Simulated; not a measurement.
The cell below belongs to a search over invented structures; it isn't taken from experiment.

Input and command of a plane-wave DFT calculation:

```yaml
crystal:
  lattice:
    - [6.3135895508, 0.0, 0.0]
    - [0.0, 7.607453442, 0.0]
    - [0.0, 0.0, 5.2106670123]
  atoms:
    - { symbol: Al, position: [0.3229891603, 0.5436801595, 0.3442860643] }
    - { symbol: Al, position: [0.3229891603, 0.9563198405, 0.3442860643] }
    - { symbol: Al, position: [0.1770108397, 0.0436801595, 0.8442860643] }
    - { symbol: Al, position: [0.1770108397, 0.4563198405, 0.8442860643] }
    - { symbol: Al, position: [0.4889541279, 0.25, 0.0829429117] }
    - { symbol: Al, position: [0.0110458721, 0.75, 0.5829429117] }
    - { symbol: Al, position: [0.6770108397, 0.4563198405, 0.6557139357] }
    - { symbol: Al, position: [0.6770108397, 0.0436801595, 0.6557139357] }
    - { symbol: Al, position: [0.8229891603, 0.5436801595, 0.1557139357] }
    - { symbol: Al, position: [0.8229891603, 0.9563198405, 0.1557139357] }
    - { symbol: Al, position: [0.5110458721, 0.75, 0.9170570883] }
    - { symbol: Al, position: [0.9889541279, 0.25, 0.4170570883] }
    - { symbol: Cu, position: [0.1271304431, 0.75, 0.05195425] }
    - { symbol: Cu, position: [0.3728695569, 0.25, 0.55195425] }
    - { symbol: Cu, position: [0.8728695569, 0.25, 0.94804575] }
    - { symbol: Cu, position: [0.6271304431, 0.75, 0.44804575] }
basis:
  ecutwfc: 420
kpoints:
  mp_grid: { grid: [6, 4, 6] }
hamiltonian:
  xc: pbe
scf:
  occupations: { method: gaussian, width: 0.1 }
output:
  forces: true
  stress: true
  eigenvalues: true
relax:
  adjacent_minimum: "off"
  f_tol: 0.01
  max_steps: 80
  cell: { stress_tol: 0.05 }
```

```bash
dft run input.yaml --threads 1 --pin off --max-ram 2560MiB --backend cpu --events-out ev --progress --plain --runs-dir out
```

Processor: Intel(R) Xeon(R) 6975P-C (Granite Rapids), 1 thread, on a host shared with other jobs.

**Question.** How long does it run, and how much memory does it take?

**Answer.** About 2.7 min, peak memory 0.94 GiB. It solves 72 bands at 48 k points (after reduction by symmetry) with about 4921 plane waves (on the last cell), in 31 SCF iterations over 5 ionic steps.
